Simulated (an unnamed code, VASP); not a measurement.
## AlCu in VASP and in the unnamed code

INCAR

```
PREC     = Accurate       # precision mode
ENCUT    = 520            # plane-wave cutoff, eV
EDIFF    = 1E-6           # SCF threshold, eV
ISMEAR   = -1             # smearing method
SIGMA    = 0.05           # smearing width, eV
LREAL    = False          # projectors in reciprocal space
LASPH    = True           # aspherical terms in the spheres
NELM     = 100            # most SCF steps
ALGO     = Normal         # electronic algorithm
ISIF     = 2              # what is computed and relaxed
LWAVE    = False          # write WAVECAR
LCHARG   = True           # write CHGCAR
GGA      = PE             # functional
LELF     = True           # ELF
LVHAR    = True         
NBANDS   = 14             # bands
```

File KPOINTS:

```
regular mesh
0
Gamma
  10 10 10
```

File POSCAR:

```
AlCu
1.0
    0.0000000000      2.2793349528      2.2567672800
    2.2793349528      0.0000000000      2.2567672800
    2.2793349528      2.2793349528      0.0000000000
Al Cu
1 1
Direct
    0.7500000000      0.7500000000      0.7500000000
    0.0000000000      0.0000000000      0.0000000000
```

File input.yaml:

```yaml
crystal:
  lattice:
    - [0.0, 2.2793349528, 2.25676728]
    - [2.2793349528, 0.0, 2.25676728]
    - [2.2793349528, 2.2793349528, 0.0]
  atoms:
    - { symbol: Al, position: [0.75, 0.75, 0.75] }
    - { symbol: Cu, position: [0.0, 0.0, 0.0] }
hamiltonian:
  xc: pbe
  pseudopotentials: { kind: paw }
kpoints:
  mp_grid: { grid: [10, 10, 10] }
scf:
  occupations: { method: fermi_dirac, width: 0.05 }
output:
  forces: true
  stress: true
  eigenvalues: true
```

Change from the starting cell: strain = 0.01.

Alike in both runs: task single point; functional PBE; k mesh 10 × 10 × 10; occupations fermi-dirac, width 0.05 eV; no spin polarisation.

|  | VASP | unnamed code |
| --- | --- | --- |
| version | VASP 6.6.1 | unnamed code |
| potentials or method | VASP PAW PBE potentials, release 64 (Al, Cu) | unnamed-code PAW |
| plane-wave cutoff (eV) | 520 | 420 |
| valence electrons in the cell | 14 | 22 |

|  | VASP | unnamed code | unnamed code less VASP |
| --- | --- | --- | --- |
| gap on the k mesh at the Fermi level (eV) | none | none | - |
| pressure (GPa) | 106.3 | 106.6 | +0.24 |
| largest component of the traceless stress (GPa) | 2.31 | 2.27 | -0.041 |

A gap of «none» marks a metal or a gap that the smearing closes. The two sets of potentials don't hold the same shells in valence.

Caveats: the cell as given lies far from equilibrium.

How long it took:

- unnamed code: 1.6 s of wall time on 2 threads of an Arm Neoverse V2, started by `dft run input.yaml --threads 2 --pin off --max-ram 5632MiB --backend cpu --events-out ev --progress --plain --runs-dir out`.

Each run was timed once on a host shared with other jobs, which can slow it. A run may also have computed things that aren't shown. The unnamed code was a development build. These times show the scale of the cost.
